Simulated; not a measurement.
**LaMg: Mg vacancy**

Computed with a plane-wave PAW code (scalar-relativistic, PAW set soft_2): PBEsol, no spin polarisation, 420 eV cutoff, k-mesh 3×3×3.

The relaxed host crystal (no gap at this level of theory):

```
La Mg
1.0
     3.90847    0.00000    0.00000
     0.00000    3.90847    0.00000
     0.00000    0.00000    3.90847
La Mg
1 1
Direct
  0.00000 0.00000 0.00000
  0.50000 0.50000 0.50000
```

Supercell of 32 atoms, rows of the matrix [[0,2,2],[2,0,2],[2,2,0]] times the cell vectors; Mg vacancy at (0.500, 0.500, 0.500) in fractions of the cell above. Atoms are relaxed at the host's cell, from a start shaken by 0.03 Å near the defect.

**Question.** How does the lattice relax around the defect?

**Answer.** Distances from the empty Mg site (Å), by shell of the perfect crystal:

| shell | perfect crystal | relaxed, charge 0 |
| --- | --- | --- |
| 8 La | 3.38 | 3.32 |
| 6 Mg | 3.91 | 3.99 |

```
charge  gap of the cell on the mesh (eV)
     0                              0.00
```

Formation energy of the neutral defect: 1.38 eV, taking atoms from and to the elements' standard states (no corrections for gases), so it belongs to those chemical potentials alone.

Caveats: small supercell, so energies and levels can be off by tenths of an eV; one random start near the defect, so other minima are possible.

Wall times, where recorded: PBEsol cell relaxation (2 atoms), 1.9 s; PBEsol single point (32 atoms), 7.9 s; PBEsol relaxation (31 atoms), 4.3 min. They ran on 8 threads of Arm Neoverse V1. Each time covers all that its run computed. The machines were shared, so the times are rough. The program was a development build.
